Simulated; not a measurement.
# LaHg (CsCl type): zero-pressure volume and bulk modulus with LDA

What volume and stiffness does LDA give for LaHg (CsCl type)?

Program: an electronic-structure code. Level of theory: DFT LDA, scalar-relativistic, plane waves, PAW. These are calculated values, not measurements.

### Step 1. The system as given

It takes space group Pm-3m (No. 221, cubic). Conventional cell: a = 3.837 Å, b = 3.837 Å, c = 3.837 Å, α = 90.00°, β = 90.00°, γ = 90.00°. La (site symmetry m-3m) has 8 Hg at 3.32 Å as nearest neighbours. Hg (site symmetry m-3m) has 8 La at 3.32 Å as nearest neighbours.

Structure file:

```cif
data_structure
_symmetry_space_group_name_H-M 'P 1'
_symmetry_Int_Tables_number 1
_cell_length_a 3.8370
_cell_length_b 3.8370
_cell_length_c 3.8370
_cell_angle_alpha 90.000
_cell_angle_beta 90.000
_cell_angle_gamma 90.000
_cell_volume 56.49
loop_
_atom_site_label
_atom_site_type_symbol
_atom_site_fract_x
_atom_site_fract_y
_atom_site_fract_z
_atom_site_occupancy
La1 La 0.00000 0.00000 0.00000 1
Hg1 Hg 0.50000 0.50000 0.50000 1
```

An earlier run on this cell at PBE gave 3.61 GPa at 28.245 Å³/atom (8×8×8 mesh), no gap. The cell is compressed at this level.

### Step 2. At the given cell

input.yaml

```yaml
crystal:
  lattice:
    - [3.8369977981, 0.0, 0.0]
    - [0.0, 3.8369977981, 0.0]
    - [0.0, 0.0, 3.8369977981]
  atoms:
    - { symbol: La, position: [0.0, 0.0, 0.0] }
    - { symbol: Hg, position: [0.5, 0.5, 0.5] }
basis:
  ecutwfc: 420
  ecutrho_ratio: 4
kpoints:
  mp_grid: { grid: [8, 8, 8] }
hamiltonian:
  xc: lda
scf:
  occupations: { method: gaussian, width: 0.05 }
output:
  forces: true
  stress: true
  eigenvalues: true
```

The run is started by

```console
$ dft run input.yaml --threads 4 --pin off --max-ram 6144MiB --backend cpu --events-out ev --progress --plain --runs-dir out
```

The log of the run:

```text
Warning: RAYON_NUM_THREADS=4 ignored (pool sized by the plan → 4); use --threads N
Engine: dft, aarch64-unknown-linux-gnu
Pseudopotentials: kind: paw
Pseudopotential: La, paw, valence charge 11, recommended cutoff 420 eV (normal), La.paw
Pseudopotential: Hg, paw, valence charge 20, recommended cutoff 420 eV (normal), Hg.paw
Functional definition: SPW92
  exchange = slater_x
  correlation = pw_c
Crystal: 2 atoms, lattice volume = 56.490 Å³
Basis set: ecut = 420 eV, 1141 PW (Γ)
Bands: 20, of which v1, the nominal top of the filled ones, is band 16 counted from 1 (15 counted from 0)
Symmetry: 48 space group operations
Space group: Pm-3m (ITA 221), of the structure as read, at distance tolerance 3.8e-5 Å
k-points: 35 of 512
Non-local potential: La, projectors of the file, l = 0: 3, l = 1: 2, l = 2: 2, l = 3: 3
Non-local potential: Hg, projectors of the file, l = 0: 3, l = 1: 2, l = 2: 2, l = 3: 1
PAW form: soft (Blöchl's): semilocal exchange-correlation on the pseudo side does not see the compensation charge
PAW frozen core: La, regenerated for the run's functional, and the local potential with it (the file was generated under x = pbe(κ = 0.804, μ = 0.2195149727645171), c = pbe(β = 0.06672455060314922))
PAW frozen core: Hg, regenerated for the run's functional, and the local potential with it (the file was generated under x = pbe(κ = 0.804, μ = 0.2195149727645171), c = pbe(β = 0.06672455060314922))
PAW one-centre angular grid: La, 590 points (default); XC on 64 Gauss nodes
PAW one-centre angular grid: Hg, 590 points (default); XC on 64 Gauss nodes
Initial density: superposition of atomic densities (neutral atoms: chi_scale 0, normalization atom), corrected by the library's trained network
Initial wavefunctions: pseudopotential atomic-orbital guess
Functional: x = slater, c = lda
SCF iter   1: F=—  HF=-19599.689576 eV  |F-HF|=—  |Δ(HF+E_count)|=         —  Δρ=6.35e-3  dr2=1.39e-2  ethr=1.77e-3  ⟨swp⟩=4.1  Hψ=2864  notcnv=0
preconditioner: auto → Kerker (q_TF=auto, 2.469 Å⁻¹)  [metal: Δε(μ)=0.048 eV  Ē_g=9.949 eV  σ=0.050 eV  W_gap=0.46  n_scr=18 (ndim 8)  ℏωp=22.6 eV  f_vac=0.000  D(μ)=4.27/eV (n_scr^D=56)]
SCF iter   2: F=—  HF=-19599.685882 eV  |F-HF|=—  |Δ(HF+E_count)|=   3.69e-3  Δρ=3.25e-3  dr2=4.52e-3  ethr=4.48e-5  ⟨swp⟩=2.2  Hψ=1511  notcnv=0  defer=5
SCF iter   3: F=—  HF=-19599.684345 eV  |F-HF|=—  |Δ(HF+E_count)|=   1.54e-3  Δρ=4.98e-4  dr2=2.66e-4  ethr=1.46e-5  ⟨swp⟩=2.1  Hψ=932  notcnv=0  defer=5
SCF iter   4: F=—  HF=-19599.684269 eV  |F-HF|=—  |Δ(HF+E_count)|=   7.64e-5  Δρ=1.06e-4  dr2=9.18e-6  ethr=8.59e-7  ⟨swp⟩=2.1  Hψ=1230  notcnv=0  defer=5
SCF iter   5: F=—  HF=-19599.684262 eV  |F-HF|=—  |Δ(HF+E_count)|=   6.76e-6  Δρ=3.12e-5  dr2=4.04e-7  ethr=2.96e-8  ⟨swp⟩=2.1  Hψ=1097  notcnv=0  defer=5
SCF iter   6: F=-19599.684262 eV  HF=-19599.684262 eV  |F-HF|=1.15e-9  |Δ(HF+E_count)|=   7.65e-8  Δρ=6.54e-6  dr2=1.79e-8  ethr=3.23e-10  ⟨swp⟩=8.5  Hψ=3458  notcnv=0
SCF 1 converged in 6 iterations: F = -19599.684262 eV  dr2 = 1.79e-8
SCF converged after 6 iterations
Free energy (F): -19599.684262 eV
Harris-Foulkes:  -19599.684262 eV  (|F-HF|=1.15e-9)
Internal energy: -19599.679096 eV  (E = F + TS)
E sigma→0 (E₀):  -19599.681679 eV
Entropy (-TS):   -0.005166 eV (-2.583 meV/atom)
Fermi energy:    13.641516 eV
--- Per-component energies (eV) ---
  E_band       = -442.868798
  E_kinetic    = 797.372746
  E_local      = -3272.593346  (includes V_loc(G=0)·N_el)
  E_nonlocal   = 177.408717
  E_hartree    = 1389.880087
  E_xc         = -358.526391
  E_vxc        = -410.983419  (∫ρ·V_xc dr)
  E_paw        = -14898.236671  (= ΣΔE_a)
  E_vpaw       = -513.830643  (= ΣTr[D̂ρ^β])
  E_aug_tail   = 0.000833  (compensation charges beyond the density's cutoff)
  E_ewald      = -3435.883879
  E_core_change = 0.898809  (= ΣΔE_core)
  E_smearing   = -0.005166  (= −TS)
  E_closure    = 0.000000  (closes the sum)
  Σ components = -19599.684262   (vs F -19599.684262, Δ=0.00e0)
--- Forces (eV/Å), atoms counted from 1 ---
  atom   1  La     0.00000000     0.00000000    -0.00000000
  atom   2  Hg     0.00000000    -0.00000000     0.00000000
  max |Σ_I F_I| component: 1.06e-28 eV/Å
--- Stress (GPa, compression-positive) ---
       -1.825317       0.000000       0.000000
        0.000000      -1.825317       0.000000
        0.000000       0.000000      -1.825317
  P = ⅓ Tr σ = -1.8253 GPa (-18.253 kbar)
--- Band table (eV; the first three rows and the last of 35) ---
  k-point 0: bands = ["-101.9026", "-50.1662", "-50.1662", "-50.1662", "-19.4466", "-2.8179", "-2.8179", "-2.8179", "6.0296", "6.0296", "6.4729", "6.4729", "6.4729", "6.5202", "13.5876", "13.5876", "15.0158", "15.0158", "15.0158", "15.1180"]
  k-point 1: bands = ["-101.9026", "-50.1664", "-50.1662", "-50.1662", "-19.4387", "-2.9350", "-2.8115", "-2.8115", "6.0473", "6.1059", "6.4714", "6.4714", "6.4785", "6.7677", "13.5655", "13.6398", "14.8814", "14.9968", "14.9968", "15.1084"]
  k-point 2: bands = ["-101.9026", "-50.1669", "-50.1662", "-50.1662", "-19.4195", "-3.2022", "-2.7959", "-2.7959", "6.0907", "6.2858", "6.4692", "6.4692", "6.4921", "7.4483", "13.1192", "13.5102", "14.8141", "14.8989", "14.8989", "15.0854"]
  k-point 34: bands = ["-101.9025", "-50.1674", "-50.1674", "-50.1674", "-19.2936", "-3.3287", "-3.3287", "-3.3287", "6.4387", "6.4387", "6.4387", "6.8330", "6.8330", "10.7717", "11.4414", "11.4414", "11.4414", "15.1488", "15.1488", "15.1488"]
```

Run time: 0.82 s. Hardware: 4 threads of Arm Neoverse V1, shared host; peak memory 0.36 GiB.

This gives: volume 28.245 Å³/atom, pressure -1.83 GPa, no gap.

### Step 3. Stepping to 27.901 Å³/atom

Edit input.yaml of step 2 so:

```diff
@@ -2,5 +2,5 @@
   lattice:
-    - [3.8369977981, 0.0, 0.0]
-    - [0.0, 3.8369977981, 0.0]
-    - [0.0, 0.0, 3.8369977981]
+    - [3.8213703745, 0.0, 0.0]
+    - [0.0, 3.8213703745, 0.0]
+    - [0.0, 0.0, 3.8213703745]
   atoms:
```

The run is started by

```console
$ dft run input.yaml --threads 4 --pin off --max-ram 6144MiB --backend cpu --events-out ev --progress --plain --runs-dir out
```

The log of the run:

```text
Warning: RAYON_NUM_THREADS=4 ignored (pool sized by the plan → 4); use --threads N
[... 7 set-up lines as earlier in the session ...]
Crystal: 2 atoms, lattice volume = 55.803 Å³
Basis set: ecut = 420 eV, 1045 PW (Γ)
Bands: 20, of which v1, the nominal top of the filled ones, is band 16 counted from 1 (15 counted from 0)
[... 2 set-up lines as earlier in the session ...]
k-points: 35 of 512
[... 10 set-up lines as earlier in the session ...]
SCF iter   1: F=—  HF=-19599.695698 eV  |F-HF|=—  |Δ(HF+E_count)|=         —  Δρ=6.26e-3  dr2=1.29e-2  ethr=1.77e-3  ⟨swp⟩=4.1  Hψ=2853  notcnv=0
preconditioner: auto → Resta (q_TF=auto, 2.474 Å⁻¹)  ε∞=6.2  [insulator: Δε(μ)=0.052 eV  Ē_g=9.981 eV  σ=0.050 eV  W_gap=0.52  n_scr=18 (ndim 8)  ℏωp=22.8 eV  f_vac=0.000  D(μ)=4.33/eV (n_scr^D=56)  ε∞_Penn≈6.2]
SCF iter   2: F=—  HF=-19599.691847 eV  |F-HF|=—  |Δ(HF+E_count)|=   3.85e-3  Δρ=3.01e-3  dr2=3.46e-3  ethr=4.17e-5  ⟨swp⟩=2.3  Hψ=1546  notcnv=0  defer=5
preconditioner: auto → Kerker (q_TF=auto, 2.474 Å⁻¹)  [metal: Δε(μ)=0.054 eV  Ē_g=10.021 eV  σ=0.050 eV  W_gap=0.50  n_scr=18 (ndim 8)  ℏωp=22.8 eV  f_vac=0.000  D(μ)=4.25/eV (n_scr^D=56)]
SCF iter   3: F=—  HF=-19599.690651 eV  |F-HF|=—  |Δ(HF+E_count)|=   1.20e-3  Δρ=4.41e-4  dr2=1.82e-4  ethr=1.12e-5  ⟨swp⟩=2.1  Hψ=1029  notcnv=0  defer=5
SCF iter   4: F=—  HF=-19599.690597 eV  |F-HF|=—  |Δ(HF+E_count)|=   5.45e-5  Δρ=8.82e-5  dr2=6.13e-6  ethr=5.87e-7  ⟨swp⟩=2.0  Hψ=1127  notcnv=0  defer=5
SCF iter   5: F=—  HF=-19599.690604 eV  |F-HF|=—  |Δ(HF+E_count)|=   6.76e-6  Δρ=2.55e-5  dr2=2.60e-7  ethr=1.98e-8  ⟨swp⟩=2.0  Hψ=1143  notcnv=0  defer=5
SCF iter   6: F=-19599.690603 eV  HF=-19599.690603 eV  |F-HF|=3.93e-10  |Δ(HF+E_count)|=   3.51e-8  Δρ=5.39e-6  dr2=1.18e-8  ethr=3.23e-10  ⟨swp⟩=8.3  Hψ=3415  notcnv=0
SCF 1 converged in 6 iterations: F = -19599.690603 eV  dr2 = 1.18e-8
SCF converged after 6 iterations
Free energy (F): -19599.690603 eV
Harris-Foulkes:  -19599.690603 eV  (|F-HF|=3.93e-10)
Internal energy: -19599.685577 eV  (E = F + TS)
E sigma→0 (E₀):  -19599.688090 eV
Entropy (-TS):   -0.005026 eV (-2.513 meV/atom)
Fermi energy:    13.841083 eV
--- Per-component energies (eV) ---
  E_band       = -437.016728
  E_kinetic    = 797.873621
  E_local      = -3250.632232  (includes V_loc(G=0)·N_el)
  E_nonlocal   = 177.355206
  E_hartree    = 1381.748810
  E_xc         = -358.772681
  E_vxc        = -411.304281  (∫ρ·V_xc dr)
  E_paw        = -14898.223056  (= ΣΔE_a)
  E_vpaw       = -513.805124  (= ΣTr[D̂ρ^β])
  E_aug_tail   = 0.000810  (compensation charges beyond the density's cutoff)
  E_ewald      = -3449.934863
  E_core_change = 0.898809  (= ΣΔE_core)
  E_smearing   = -0.005026  (= −TS)
  E_closure    = 0.000000  (closes the sum)
  Σ components = -19599.690603   (vs F -19599.690603, Δ=0.00e0)
--- Forces (eV/Å), atoms counted from 1 ---
  atom   1  La     0.00000000     0.00000000     0.00000000
  atom   2  Hg     0.00000000    -0.00000000     0.00000000
  max |Σ_I F_I| component: 1.31e-28 eV/Å
--- Stress (GPa, compression-positive) ---
       -1.125163       0.000000       0.000000
        0.000000      -1.125163       0.000000
        0.000000       0.000000      -1.125163
  P = ⅓ Tr σ = -1.1252 GPa (-11.252 kbar)
--- Band table (eV; the first three rows and the last of 35) ---
  k-point 0: bands = ["-101.7275", "-49.9914", "-49.9914", "-49.9914", "-19.2173", "-2.5840", "-2.5840", "-2.5840", "6.1865", "6.1865", "6.6452", "6.6452", "6.6452", "6.6771", "13.7896", "13.7896", "15.2477", "15.2477", "15.2477", "15.3511"]
  k-point 1: bands = ["-101.7275", "-49.9917", "-49.9914", "-49.9914", "-19.2090", "-2.7064", "-2.5774", "-2.5774", "6.2048", "6.2655", "6.6441", "6.6441", "6.6510", "6.9295", "13.7654", "13.8459", "15.1100", "15.2271", "15.2271", "15.3415"]
  k-point 2: bands = ["-101.7275", "-49.9922", "-49.9914", "-49.9914", "-19.1888", "-2.9853", "-2.5614", "-2.5614", "6.2497", "6.4521", "6.6430", "6.6430", "6.6649", "7.6213", "13.3307", "13.7048", "15.0391", "15.1209", "15.1209", "15.3185"]
  k-point 34: bands = ["-101.7275", "-49.9927", "-49.9927", "-49.9927", "-19.0561", "-3.1156", "-3.1156", "-3.1156", "6.6175", "6.6175", "6.6175", "7.0143", "7.0143", "10.9733", "11.6038", "11.6038", "11.6038", "15.3853", "15.3853", "15.3853"]
```

It took 0.81 s on 4 threads of Arm Neoverse V1, shared host; peak memory 0.36 GiB.

In short: volume 27.901 Å³/atom, pressure -1.13 GPa, a metal on this mesh.

### Step 4. Stepping to 27.394 Å³/atom

Edit input.yaml of step 3 so:

```diff
@@ -2,5 +2,5 @@
   lattice:
-    - [3.8213703745, 0.0, 0.0]
-    - [0.0, 3.8213703745, 0.0]
-    - [0.0, 0.0, 3.8213703745]
+    - [3.798050957, 0.0, 0.0]
+    - [0.0, 3.798050957, 0.0]
+    - [0.0, 0.0, 3.798050957]
   atoms:
```

The run is started by

```console
$ dft run input.yaml --threads 4 --pin off --max-ram 6144MiB --backend cpu --events-out ev --progress --plain --runs-dir out
```

The log of the run:

```text
Warning: RAYON_NUM_THREADS=4 ignored (pool sized by the plan → 4); use --threads N
[... 7 set-up lines as earlier in the session ...]
Crystal: 2 atoms, lattice volume = 54.788 Å³
Basis set: ecut = 420 eV, 1045 PW (Γ)
Bands: 20, of which v1, the nominal top of the filled ones, is band 16 counted from 1 (15 counted from 0)
[... 2 set-up lines as earlier in the session ...]
k-points: 35 of 512
[... 10 set-up lines as earlier in the session ...]
SCF iter   1: F=—  HF=-19599.698848 eV  |F-HF|=—  |Δ(HF+E_count)|=         —  Δρ=6.12e-3  dr2=1.15e-2  ethr=1.77e-3  ⟨swp⟩=4.1  Hψ=2818  notcnv=0
preconditioner: auto → Kerker (q_TF=auto, 2.481 Å⁻¹)  [metal: Δε(μ)=0.039 eV  Ē_g=10.031 eV  σ=0.050 eV  W_gap=0.38  n_scr=18 (ndim 8)  ℏωp=23.0 eV  f_vac=0.000  D(μ)=4.24/eV (n_scr^D=56)]
SCF iter   2: F=—  HF=-19599.695556 eV  |F-HF|=—  |Δ(HF+E_count)|=   3.29e-3  Δρ=3.12e-3  dr2=3.51e-3  ethr=3.72e-5  ⟨swp⟩=2.3  Hψ=1571  notcnv=0  defer=5
SCF iter   3: F=—  HF=-19599.694321 eV  |F-HF|=—  |Δ(HF+E_count)|=   1.23e-3  Δρ=5.06e-4  dr2=2.37e-4  ethr=1.13e-5  ⟨swp⟩=2.1  Hψ=1016  notcnv=0  defer=5
SCF iter   4: F=—  HF=-19599.694247 eV  |F-HF|=—  |Δ(HF+E_count)|=   7.40e-5  Δρ=1.00e-4  dr2=9.34e-6  ethr=7.66e-7  ⟨swp⟩=2.0  Hψ=1139  notcnv=0  defer=5
SCF iter   5: F=—  HF=-19599.694233 eV  |F-HF|=—  |Δ(HF+E_count)|=   1.47e-5  Δρ=2.97e-5  dr2=3.41e-7  ethr=3.01e-8  ⟨swp⟩=2.1  Hψ=1085  notcnv=0  defer=5
SCF iter   6: F=-19599.694233 eV  HF=-19599.694233 eV  |F-HF|=6.48e-10  |Δ(HF+E_count)|=   5.42e-8  Δρ=5.44e-6  dr2=1.17e-8  ethr=3.23e-10  ⟨swp⟩=8.3  Hψ=3454  notcnv=0
SCF 1 converged in 6 iterations: F = -19599.694233 eV  dr2 = 1.17e-8
SCF converged after 6 iterations
Free energy (F): -19599.694233 eV
Harris-Foulkes:  -19599.694233 eV  (|F-HF|=6.48e-10)
Internal energy: -19599.689539 eV  (E = F + TS)
E sigma→0 (E₀):  -19599.691886 eV
Entropy (-TS):   -0.004693 eV (-2.347 meV/atom)
Fermi energy:    14.144333 eV
--- Per-component energies (eV) ---
  E_band       = -428.124375
  E_kinetic    = 798.647011
  E_local      = -3217.603254  (includes V_loc(G=0)·N_el)
  E_nonlocal   = 177.279548
  E_hartree    = 1369.559215
  E_xc         = -359.147657
  E_vxc        = -411.792850  (∫ρ·V_xc dr)
  E_paw        = -14898.207097  (= ΣΔE_a)
  E_vpaw       = -513.772137  (= ΣTr[D̂ρ^β])
  E_aug_tail   = 0.000791  (compensation charges beyond the density's cutoff)
  E_ewald      = -3471.116904
  E_core_change = 0.898809  (= ΣΔE_core)
  E_smearing   = -0.004693  (= −TS)
  E_closure    = 0.000000  (closes the sum)
  Σ components = -19599.694233   (vs F -19599.694233, Δ=0.00e0)
--- Forces (eV/Å), atoms counted from 1 ---
  atom   1  La     0.00000000    -0.00000000    -0.00000000
  atom   2  Hg     0.00000000    -0.00000000    -0.00000000
  max |Σ_I F_I| component: 1.36e-28 eV/Å
--- Stress (GPa, compression-positive) ---
       -0.001598       0.000000      -0.000000
       -0.000000      -0.001598       0.000000
        0.000000       0.000000      -0.001598
  P = ⅓ Tr σ = -0.0016 GPa (-0.016 kbar)
--- Band table (eV; the first three rows and the last of 35) ---
  k-point 0: bands = ["-101.4615", "-49.7258", "-49.7258", "-49.7258", "-18.8696", "-2.2287", "-2.2287", "-2.2287", "6.4244", "6.4244", "6.9070", "6.9070", "6.9070", "6.9172", "14.0971", "14.0971", "15.6004", "15.6004", "15.6004", "15.7053"]
  k-point 1: bands = ["-101.4615", "-49.7261", "-49.7258", "-49.7258", "-18.8606", "-2.3597", "-2.2218", "-2.2218", "6.4436", "6.5076", "6.9066", "6.9066", "6.9130", "7.1771", "14.0696", "14.1598", "15.4576", "15.5771", "15.5771", "15.6957"]
  k-point 2: bands = ["-101.4615", "-49.7266", "-49.7258", "-49.7258", "-18.8387", "-2.6569", "-2.2053", "-2.2053", "6.4908", "6.7046", "6.9072", "6.9072", "6.9275", "7.8862", "13.6535", "14.0008", "15.3811", "15.4581", "15.4581", "15.6729"]
  k-point 34: bands = ["-101.4614", "-49.7272", "-49.7272", "-49.7272", "-18.6953", "-2.7930", "-2.7930", "-2.7930", "6.8900", "6.8900", "6.8900", "7.2899", "7.2899", "11.2799", "11.8509", "11.8509", "11.8509", "15.7449", "15.7449", "15.7449"]
```

Wall time 0.81 s (4 threads of Arm Neoverse V1, shared host); peak memory 0.36 GiB.

This gives: volume 27.394 Å³/atom, pressure 0.00 GPa, a metal on this mesh.

### Step 5. Volume × 0.98 of the new zero

Edit input.yaml of step 4 so:

```diff
@@ -2,5 +2,5 @@
   lattice:
-    - [3.798050957, 0.0, 0.0]
-    - [0.0, 3.798050957, 0.0]
-    - [0.0, 0.0, 3.798050957]
+    - [3.7725599141, 0.0, 0.0]
+    - [0.0, 3.7725599141, 0.0]
+    - [0.0, 0.0, 3.7725599141]
   atoms:
```

The run is started by

```console
$ dft run input.yaml --threads 4 --pin off --max-ram 6144MiB --backend cpu --events-out ev --progress --plain --runs-dir out
```

The log of the run:

```text
Warning: RAYON_NUM_THREADS=4 ignored (pool sized by the plan → 4); use --threads N
[... 7 set-up lines as earlier in the session ...]
Crystal: 2 atoms, lattice volume = 53.692 Å³
Basis set: ecut = 420 eV, 1021 PW (Γ)
Bands: 20, of which v1, the nominal top of the filled ones, is band 16 counted from 1 (15 counted from 0)
[... 2 set-up lines as earlier in the session ...]
k-points: 35 of 512
[... 10 set-up lines as earlier in the session ...]
SCF iter   1: F=—  HF=-19599.693961 eV  |F-HF|=—  |Δ(HF+E_count)|=         —  Δρ=5.98e-3  dr2=1.03e-2  ethr=1.77e-3  ⟨swp⟩=4.5  Hψ=2732  notcnv=0
preconditioner: auto → Kerker (q_TF=auto, 2.490 Å⁻¹)  [metal: Δε(μ)=0.039 eV  Ē_g=10.044 eV  σ=0.050 eV  W_gap=0.38  n_scr=18 (ndim 8)  ℏωp=23.2 eV  f_vac=0.000  D(μ)=3.86/eV (n_scr^D=32)]
SCF iter   2: F=—  HF=-19599.690858 eV  |F-HF|=—  |Δ(HF+E_count)|=   3.10e-3  Δρ=3.03e-3  dr2=2.95e-3  ethr=3.31e-5  ⟨swp⟩=2.1  Hψ=1644  notcnv=0  defer=8
SCF iter   3: F=—  HF=-19599.689802 eV  |F-HF|=—  |Δ(HF+E_count)|=   1.06e-3  Δρ=5.28e-4  dr2=2.24e-4  ethr=9.53e-6  ⟨swp⟩=2.1  Hψ=999  notcnv=0  defer=8
SCF iter   4: F=—  HF=-19599.689728 eV  |F-HF|=—  |Δ(HF+E_count)|=   7.33e-5  Δρ=9.88e-5  dr2=9.74e-6  ethr=7.22e-7  ⟨swp⟩=2.1  Hψ=1124  notcnv=0  defer=8
SCF iter   5: F=—  HF=-19599.689731 eV  |F-HF|=—  |Δ(HF+E_count)|=   3.15e-6  Δρ=2.94e-5  dr2=3.14e-7  ethr=3.14e-8  ⟨swp⟩=2.1  Hψ=1075  notcnv=0  defer=8
SCF iter   6: F=-19599.689731 eV  HF=-19599.689731 eV  |F-HF|=1.31e-9  |Δ(HF+E_count)|=   5.37e-8  Δρ=4.65e-6  dr2=8.37e-9  ethr=3.23e-10  ⟨swp⟩=8.3  Hψ=3432  notcnv=0
SCF 1 converged in 6 iterations: F = -19599.689731 eV  dr2 = 8.37e-9
SCF converged after 6 iterations
Free energy (F): -19599.689731 eV
Harris-Foulkes:  -19599.689731 eV  (|F-HF|=1.31e-9)
Internal energy: -19599.685498 eV  (E = F + TS)
E sigma→0 (E₀):  -19599.687615 eV
Entropy (-TS):   -0.004233 eV (-2.116 meV/atom)
Fermi energy:    14.483712 eV
--- Per-component energies (eV) ---
  E_band       = -418.174397
  E_kinetic    = 799.529392
  E_local      = -3181.141707  (includes V_loc(G=0)·N_el)
  E_nonlocal   = 177.202397
  E_hartree    = 1356.159497
  E_xc         = -359.568116
  E_vxc        = -412.340774  (∫ρ·V_xc dr)
  E_paw        = -14898.195500  (= ΣΔE_a)
  E_vpaw       = -513.743233  (= ΣTr[D̂ρ^β])
  E_aug_tail   = 0.000838  (compensation charges beyond the density's cutoff)
  E_ewald      = -3494.571108
  E_core_change = 0.898809  (= ΣΔE_core)
  E_smearing   = -0.004233  (= −TS)
  E_closure    = 0.000000  (closes the sum)
  Σ components = -19599.689731   (vs F -19599.689731, Δ=0.00e0)
--- Forces (eV/Å), atoms counted from 1 ---
  atom   1  La     0.00000000    -0.00000000     0.00000000
  atom   2  Hg     0.00000000    -0.00000000     0.00000000
  max |Σ_I F_I| component: 9.35e-29 eV/Å
--- Stress (GPa, compression-positive) ---
        1.342593       0.000000      -0.000000
        0.000000       1.342593       0.000000
        0.000000       0.000000       1.342593
  P = ⅓ Tr σ = 1.3426 GPa (13.426 kbar)
--- Band table (eV; the first three rows and the last of 35) ---
  k-point 0: bands = ["-101.1634", "-49.4284", "-49.4284", "-49.4284", "-18.4817", "-1.8317", "-1.8317", "-1.8317", "6.6898", "6.6898", "7.1880", "7.2000", "7.2000", "7.2000", "14.4418", "14.4418", "15.9952", "15.9952", "15.9952", "16.1012"]
  k-point 1: bands = ["-101.1634", "-49.4286", "-49.4284", "-49.4284", "-18.4718", "-1.9727", "-1.8246", "-1.8246", "6.7101", "6.7779", "7.2004", "7.2004", "7.2062", "7.4566", "14.4105", "14.5120", "15.8466", "15.9687", "15.9687", "16.0918"]
  k-point 2: bands = ["-101.1634", "-49.4293", "-49.4283", "-49.4283", "-18.4479", "-2.2914", "-1.8074", "-1.8074", "6.7599", "6.9871", "7.2031", "7.2031", "7.2214", "8.1851", "14.0165", "14.3322", "15.7633", "15.8350", "15.8350", "16.0692"]
  k-point 34: bands = ["-101.1634", "-49.4299", "-49.4299", "-49.4299", "-18.2917", "-2.4341", "-2.4341", "-2.4341", "7.1961", "7.1961", "7.1961", "7.5986", "7.5986", "11.6234", "12.1277", "12.1277", "12.1277", "16.1473", "16.1473", "16.1473"]
```

Run time: 0.8 s. Hardware: 4 threads of Arm Neoverse V1, shared host; peak memory 0.36 GiB.

In short: volume 26.846 Å³/atom, pressure 1.34 GPa, no gap.

(Continued in part 2 of 2.)
